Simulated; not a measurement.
## Pressure against volume in SiSn₅

It was reached by relaxing an invented guess, and it needn't be the stable form of this composition.

Theory: DFT PBE, scalar-relativistic, plane waves, PAW. Plane waves to 420 eV, a 12×12×2 mesh through Γ for the 12-atom cell and 0.10 eV Gaussian smearing; no spin polarisation.

Space group P-3m1 (No. 164). a = 4.568 Å, b = 4.568 Å, c = 22.503 Å, α = 90.00°, β = 90.00°, γ = 120.00°
```csv
atom,site,symmetry,x,y,z
Si,2d,3m.,0.3333,0.6667,0.0128
Sn,2d,3m.,0.3333,0.6667,0.1299
Sn,2c,3m.,0.0000,0.0000,0.8240
Sn,2c,3m.,0.0000,0.0000,0.6968
Sn,2d,3m.,0.6667,0.3333,0.3495
Sn,2d,3m.,0.6667,0.3333,0.4769
```

The cell was set to several volumes, with shape and atoms relaxed at each where symmetry leaves them free. Pressure is positive in compression, and energies count from the lowest row. No row has a gap on its mesh.

| row | V (Å³/atom) | P (GPa) | ΔE (meV/atom) |
| --- | --- | --- | --- |
| 1 | 29.826 | 6.75 | 76.4 |
| 2 | 30.843 | ? | ? |
| 3 | 31.860 | 2.82 | 17.0 |
| 4 | 32.877 | 1.30 | 4.0 |
| 5 | 33.894 | 0.01 | 0.0 |
| 6 | 34.910 | -1.08 | 3.5 |
| 7 | 35.927 | -2.00 | 13.4 |
| 8 | 37.283 | -2.99 | 34.7 |

Question: Find B = −V·ΔP/ΔV from rows 4 and 6 and from rows 1 and 3, and from the two its slope B′ and its value B0 at zero pressure.

Answer: Rows 4 and 6 give −(32.877 + 34.910)/2 × (-1.08 − (1.30))/(34.910 − 32.877) = 39.7 GPa at a mean pressure of 0.11 GPa. Rows 1 and 3 give −(29.826 + 31.860)/2 × (2.82 − (6.75))/(31.860 − 29.826) = 59.6 GPa at a mean pressure of 4.79 GPa. So B′ = (59.6 − 39.7)/(4.79 − (0.11)) = 4.25 and B0 = 39.7 − 4.25 × (0.11) = 39.2 GPa. A third-order Birch–Murnaghan fit to all the energies gives B0 = 39.4 GPa and B′ = 4.6.

Question: Estimate the pressure and energy of row 2.

Answer: From row 5, V0 = 33.894 × (1 + (0.01)/39.2) = 33.903 Å³/atom. Murnaghan's form P = (B0/B′)·[(V0/V)^B′ − 1] gives (39.2/4.25) × [(33.903/30.843)^4.25 − 1] = 4.56 GPa; the computed pressure is 4.63 GPa, so the estimate is off by -0.07 GPa. The work of compression from row 3, with the mean of the two pressures, gives ΔE = 17.0 + (4.56 + 2.82)/2 × (31.860 − 30.843)/160.2 × 1000 = 40.4 meV/atom (1 eV/Å³ = 160.2 GPa); the computed value is 40.5 meV/atom.

The zero gap may come from the functional, which often closes small gaps. All volumes keep the k mesh of the relaxed cell. A later test with randomly moved atoms came back to the same energy, though modes that don't fit the test's cell weren't probed.

Wall time of the runs with 12 atoms in the input, where recorded: PBE cell relaxation (2 runs), 15 s to 2.1 min each; PBE fixed-volume relaxation (7 runs), 1.7 to 2 min each. They ran on one thread of AMD EPYC 9R45 (Zen 5). Launch command: `dft run input.yaml --threads 1 --pin off --max-ram 2560MiB --backend cpu --events-out ev --progress --plain --runs-dir out`. Each time covers all that its run computed. The hosts were shared, so the times are rough. The program was a development build.
